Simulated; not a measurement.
**How far is this PtCl₂ from the hull?**

All numbers below come from an electronic-structure code, DFT PBE, scalar-relativistic, plane waves, PAW. All cells share a 420 eV cutoff and Γ-centred k meshes spaced about 0.3 Å⁻¹ or finer (0.25 for metals, 2π included). No spin polarisation.

Energies over the elements count from the elements' standard structures at the same level (Cl₂ as a molecule), with no fitted energy shifts.

Temperature and zero-point effects are left out. No dispersion correction is applied, so the spacing and binding between layers, chains or molecules are poorly described (P2_1/c, R-3m), and this can change margins and order among such cells. Spin–orbit coupling, which can matter for Pt, is left out.

The competitors are the elements and 2 reference phases of this chemical system (from databases or known types: PtCl2, PtCl3), relaxed at the same level; other known phases may be missing.

The candidate was reached from: Ag2S type (P2_1), changed on relaxing.

```
Pt Cl
1.0
     6.05100    0.00000    0.00000
     0.00000    4.57575    0.00000
    -1.11337    0.00000    6.21547
Pt Cl
2 4
Direct
  0.00000 0.50000 0.00000
  0.00000 0.00000 0.50000
  0.79572 0.30584 0.68645
  0.20428 0.69416 0.31355
  0.79572 0.19416 0.18645
  0.20428 0.80584 0.81355
```

**Question.** Is it stable, and against what?

**Answer.** Not the lowest form: another structure of the same formula lies lower. Its formation energy is -0.421 eV/atom. The lowest competing phase at this composition is this:

| phase | space group | source | share of atoms | ΔE_f (eV/atom) |
| --- | --- | --- | --- | --- |
| PtCl2 | R-3m (No. 166) | Materials Project | 1.0000 | -0.431 |

The candidate lies 10 meV/atom above this phase (9 meV/atom from unrounded values). The candidate matches no cell in the subsets of the Crystallography Open Database and the Materials Project at hand. Such a margin is small enough for a metastable phase. Phonons aren't part of this comparison.
